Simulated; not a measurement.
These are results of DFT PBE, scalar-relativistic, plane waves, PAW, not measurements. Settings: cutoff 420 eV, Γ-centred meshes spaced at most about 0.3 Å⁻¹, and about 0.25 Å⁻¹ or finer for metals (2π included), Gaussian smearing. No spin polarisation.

Temperature and zero-point effects are left out.

Two relaxed structures of MgZn2TeSe2:

A.

```cif
data_structure
_symmetry_space_group_name_H-M 'P-3m1'
_symmetry_Int_Tables_number 164
_cell_length_a 3.9111
_cell_length_b 3.9111
_cell_length_c 9.7257
_cell_angle_alpha 90.000
_cell_angle_beta 90.000
_cell_angle_gamma 120.000
_cell_volume 128.84
loop_
_atom_site_label
_atom_site_type_symbol
_atom_site_symmetry_multiplicity
_atom_site_Wyckoff_symbol
_atom_site_fract_x
_atom_site_fract_y
_atom_site_fract_z
_atom_site_occupancy
Mg1 Mg 1 b 0.00000 0.00000 0.50000 1
Zn1 Zn 2 d 0.66667 0.33333 0.18188 1
Te1 Te 1 a 0.00000 0.00000 0.00000 1
Se1 Se 2 d 0.66667 0.33333 0.66541 1
```

B.

```cif
data_structure
_symmetry_space_group_name_H-M 'P-6m2'
_symmetry_Int_Tables_number 187
_cell_length_a 4.1353
_cell_length_b 4.1353
_cell_length_c 10.5892
_cell_angle_alpha 90.000
_cell_angle_beta 90.000
_cell_angle_gamma 120.000
_cell_volume 156.82
loop_
_atom_site_label
_atom_site_type_symbol
_atom_site_symmetry_multiplicity
_atom_site_Wyckoff_symbol
_atom_site_fract_x
_atom_site_fract_y
_atom_site_fract_z
_atom_site_occupancy
Mg1 Mg 1 b 0.00000 0.00000 0.50000 1
Zn1 Zn 2 i 0.66667 0.33333 0.14064 1
Te1 Te 1 c 0.33333 0.66667 0.00000 1
Se1 Se 2 i 0.66667 0.33333 0.64146 1
```

**Question.** Which is lower in energy, and by how much?

**Answer.** A is lower, by 54 meV/atom. A has space group P-3m1 (No. 164), 21.5 Å³/atom and no gap on its mesh; B has space group P-6m2 (No. 187), 26.1 Å³/atom and no gap. Counting Se or Te atoms around Mg and Zn (for each partner element, those within 1.25 times its shortest distance or 1.15 times the sum of covalent radii, where it is the nearest in units of that sum or under 1.3; a plus sign parts groups by distance over the sum of covalent radii), A has Mg 6, Zn 6 and B has Mg 6, Zn 1+3. The denser one is the lower, and pressure would at first widen the difference. Both come from invented guesses.

These runs have no spin–orbit coupling, which can matter for Te. Cells relaxed within their symmetry can be saddle points.
